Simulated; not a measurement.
ZnSnN2, ordered on the zincblende lattice (Pmn2_1) with 8 atoms a cell at its r2SCAN geometry, run in a plane-wave code at 2 levels of theory. All values are calculated for a non-magnetic cell, which may be hypothetical.

The r2SCAN input:
```yaml
crystal:
  lattice:
    - [3.3953916129, 0.0, 0.0]
    - [0.0, 6.7850063764, 0.0]
    - [0.0, 0.0, 4.719855415]
  atoms:
    - { symbol: Zn, position: [0.0, 0.6104202118, -0.0124241711] }
    - { symbol: "N", position: [0.5, 0.6188683356, 0.7577943987] }
    - { symbol: Zn, position: [0.5, 0.3895797882, 0.4875758289] }
    - { symbol: "N", position: [0.0, 0.3811316644, 0.2577943987] }
    - { symbol: Sn, position: [0.0, 0.1425674945, 0.0070244326] }
    - { symbol: "N", position: [0.5, 0.1211924027, 0.7476053399] }
    - { symbol: Sn, position: [0.5, 0.8574325055, 0.5070244326] }
    - { symbol: "N", position: [0.0, 0.8788075973, 0.2476053399] }
kpoints:
  mp_grid: { grid: [8, 4, 6] }
  band_path:
    path:
      - [0.0, 0.0, 0.0]
      - [0.5, 0.0, 0.0]
      - [0.5, 0.5, 0.0]
      - [0.0, 0.5, 0.0]
      - [0.0, 0.0, 0.5]
      - [0.5, 0.0, 0.5]
      - [0.5, 0.5, 0.5]
      - [0.0, 0.5, 0.5]
      - [0.0, 0.0, 0.05]
      - [0.0, 0.15, 0.0]
    npoints: 1
hamiltonian:
  xc: r2scan
scf:
  occupations: { method: fermi_dirac, width: 0.02 }
  n_extra_bands: 6
output:
  forces: true
  stress: true
  eigenvalues: true
```

Main results, then, where recorded, the levels near the gap in eV from the Fermi energy (columns number the bands from 0), one row a point of the path (Γ, X, S, Y, Z, U, R, T, Γ–Z (0.10), Y–Γ (0.70)):
```
Crystal: 8 atoms, lattice volume = 108.735 Å³
Symmetry: 4 space group operations
Space group: Pmn21 (ITA 31)
```
```
Basis set: ecut = 500 eV, 2765 PW (Γ)
k-points: 60 of 192 (time reversal used)
SCF converged after 9 iterations
Free energy (F): -20267.894282 eV
Internal energy: -20267.893861 eV  (E = F + TS)
E sigma→0 (E₀):  -20267.894072 eV
Entropy (-TS):   -0.000421 eV (-0.053 meV/atom)
Fermi energy:    10.174393 eV
--- Forces (eV/Å), atoms counted from 1 ---
  atom   1  Zn      0.00000    -0.00008    -0.00165
  atom   2  N       0.00000      0.00194      0.00296
  atom   3  Zn      0.00000      0.00008    -0.00165
  atom   4  N       0.00000    -0.00194      0.00296
  atom   5  Sn      0.00000      0.00316      0.00087
  atom   6  N       0.00000    -0.00340    -0.00218
  atom   7  Sn      0.00000    -0.00316      0.00087
  atom   8  N       0.00000      0.00340    -0.00218
--- Stress (GPa, compression-positive) ---
       -0.023373       0.000000       0.000000
        0.000000       0.022634       0.000000
        0.000000       0.000000       0.029862
  P = ⅓ Tr σ = 0.0097 GPa (0.097 kbar)
```
```tsv
band_31	band_32	band_33	band_34	band_35	band_36	band_37	band_38
-2.697	-1.348	-0.713	-0.604	-0.483	-0.053	2.044	3.798
-3.181	-2.787	-2.787	-1.498	-1.498	2.258	2.258	3.880
-3.231	-2.923	-2.923	-2.120	-2.120	3.046	3.046	3.948
-2.939	-1.982	-1.310	-1.072	0.000	1.250	2.299	3.015
-2.355	-1.259	-1.259	-0.856	-0.856	1.999	1.999	3.675
-3.980	-1.661	-1.661	-1.332	-1.332	2.680	2.680	4.832
-3.126	-2.851	-2.851	-1.606	-1.606	3.764	3.764	5.032
-2.496	-1.297	-1.297	-0.880	-0.880	2.214	2.214	4.244
-2.702	-1.343	-0.898	-0.730	-0.181	-0.066	2.059	3.779
-2.744	-1.353	-1.339	-0.644	-0.042	0.095	2.200	3.556
```

With r2SCAN the bands overlap by 0.07 eV (counted from 1, band 36 peaks at Y and band 37 bottoms out at Γ–Z (0.10 of the way from Γ)): no gap.

Question: Another run on the same cell gave
```
Basis set: ecut = 420 eV, 2131 PW (Γ)
k-points: 18 of 32 (time reversal used)
hybrid outer 1: dexx = +5.639e-2 eV, tail = 2.21e-4 eV
hybrid outer 2: dexx = +6.714e-6 eV, tail = 9.32e-8 eV, Δε = 9.91e-3 eV, ΔF = 1.06e-2 eV/Å
hybrid outer 3: dexx = +4.276e-9 eV, tail = 5.50e-9 eV, Δε = 1.38e-4 eV, ΔF = 3.77e-4 eV/Å
hybrid SCF converged: 3 outer / 14 inner (+9 warm-up)
Free energy (F): -20228.968759 eV
Internal energy: -20228.968745 eV  (E = F + TS)
E sigma→0 (E₀):  -20228.968752 eV
Entropy (-TS):   -0.000015 eV (-0.002 meV/atom)
Fermi energy:    9.716931 eV
--- Forces (eV/Å), atoms counted from 1 ---
  atom   1  Zn      0.00000    -0.00337    -0.03252
  atom   2  N       0.00000      0.31798    -0.18448
  atom   3  Zn      0.00000      0.00337    -0.03252
  atom   4  N       0.00000    -0.31798    -0.18448
  atom   5  Sn      0.00000      0.04806      0.06495
  atom   6  N       0.00000    -0.21963      0.15204
  atom   7  Sn      0.00000    -0.04806      0.06495
  atom   8  N       0.00000      0.21963      0.15204
--- Stress (GPa, compression-positive) ---
       -0.300207       0.000000       0.000000
        0.000000      -0.561489       0.000000
        0.000000       0.000000      -0.844269
  P = ⅓ Tr σ = -0.5687 GPa (-5.687 kbar)
```
```tsv
band_31	band_32	band_33	band_34	band_35	band_36	band_37	band_38
-2.817	-1.515	-0.838	-0.680	-0.200	0.145	2.601	4.662
-3.398	-3.035	-3.035	-1.674	-1.674	2.818	2.818	4.752
-3.501	-3.188	-3.188	-2.328	-2.328	3.666	3.666	4.764
-3.082	-2.117	-1.457	-1.250	-0.147	1.898	3.020	3.644
-2.548	-1.444	-1.444	-1.039	-1.039	2.720	2.720	4.390
-4.309	-1.829	-1.829	-1.485	-1.485	3.439	3.439	5.521
-3.399	-3.033	-3.033	-1.805	-1.805	4.580	4.580	5.763
-2.685	-1.468	-1.468	-1.068	-1.068	2.954	2.954	5.022
-2.823	-1.510	-0.857	-0.851	-0.214	0.322	2.618	4.639
-2.869	-1.502	-1.360	-0.755	-0.189	0.619	2.765	4.404
```
Which level of theory and mesh gave it?

Answer: It is HSE06, judged by the exchange loop and the size of the gap (a near hybrid could fit too), on 4×2×4; the blocks that differ from the first input, but for the band path:
```yaml
kpoints:
  mp_grid: { grid: [4, 2, 4] }
hamiltonian:
  xc: hse06
```
With HSE06 the valence top lies at Y and the conduction bottom at Γ, 0.29 eV higher; the smallest vertical gap, at Γ, is 0.35 eV. With the atoms held, the mean pressure is -0.6 GPa (compression positive). (The program warns that its thresholds are loose for a hybrid's stress.)

Small level splittings and stresses of the hybrids carry the error of their coarser meshes.

Totals of different functionals can't be compared.

Spin-orbit coupling is left out, which matters wherever the heavy atoms make up the band edges.

Gaps or overlaps of about a tenth of an eV are at the limit of these meshes: between the points read a gap can be smaller or closed.

The meshes of the hybrids are coarse, so their gaps aren't converged to the digits shown.

Timing: 5 timed runs behind this (inputs of 8 atoms) took 18 s to 1.9 min of wall time each (median 58 s), on 2 threads of AMD EPYC 7R13 (Zen 3), plus one NVIDIA H100 GPU for one of the runs. Among them: r2SCAN single point, 26 s on 2 threads; HSE06 single point, 58 s on one NVIDIA H100 GPU, with 2 threads; r2SCAN relaxation, 77 s on 2 threads. Launch command of the longest: `dft run input.yaml --threads 2 --pin off --max-ram 20275MiB --backend cpu --events-out ev --progress --plain --runs-dir out`. This isn't a like-for-like benchmark. The hosts were shared, and the program was a development build.
